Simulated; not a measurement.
All numbers below come from DFT PBE, scalar-relativistic, plane waves, PAW. All cells share a 420 eV cutoff and Γ-centred k meshes spaced at most about 0.3 Å⁻¹ (about 0.25 or finer for metals, 2π included). No spin polarisation.

Temperature and zero-point effects are left out.

Compare these two cells of Al₇Tl, each relaxed at this level.

A.

```xyz
8
Lattice="0.0000 4.1898 4.1898 4.1898 0.0000 4.1898 4.1898 4.1898 0.0000" Properties=species:S:1:pos:R:3 pbc="T T T"
Al    0.0000    2.0949    2.0949
Al    4.1898    2.0949    2.0949
Al    2.0949    0.0000    2.0949
Al    2.0949    4.1898    2.0949
Al    2.0949    2.0949    0.0000
Al    2.0949    2.0949    4.1898
Al    4.1898    4.1898    4.1898
Tl    0.0000    0.0000    0.0000
```

B.

```xyz
8
Lattice="5.5621 0.0000 0.0000 0.0000 5.5621 0.0000 0.0000 0.0000 5.5621" Properties=species:S:1:pos:R:3 pbc="T T T"
Al    2.7811    0.0000    0.0000
Al    0.0000    2.7811    0.0000
Al    0.0000    0.0000    2.7811
Al    0.0000    2.7811    2.7811
Al    2.7811    0.0000    2.7811
Al    2.7811    2.7811    0.0000
Al    2.7811    2.7811    2.7811
Tl    0.0000    0.0000    0.0000
```

Question: Which is lower in energy, and by how much?

Answer: A is lower, by 229 meV/atom. A has Al and Tl ordered on fcc sites, space group Fm-3m (No. 225), 18.4 Å³/atom and no gap on its mesh; B has space group Pm-3m (No. 221), 21.5 Å³/atom and no gap. Counting all near atoms (those within 1.25 times the shortest distance at each site), A has Al 12, Tl 12 and B has Al 6, Tl 6. The denser one is the lower, and pressure would at first widen the difference. Even the lower one lies +0.18 eV/atom against the reference forms of the elements (uncorrected), so neither is stable at this level. In A, Al on a site of symmetry mmm is surrounded by 10 Al at 2.96 Å and 2 Tl at 2.96 Å; around Al on a site of symmetry m-3m lie 12 Al at 2.96 Å; around Tl lie 12 Al at 2.96 Å. In B, Al on a site of symmetry 4/mmm has 2 Tl at 2.78 Å and 4 Al at 2.78 Å; Al on a second site of symmetry 4/mmm is surrounded by 6 Al at 2.78 Å; Tl is surrounded by 6 Al at 2.78 Å; 1 more site not described. Both come from invented guesses.

These runs have no spin–orbit coupling, which can matter for Tl. Cells relaxed within their symmetry can be saddle points.
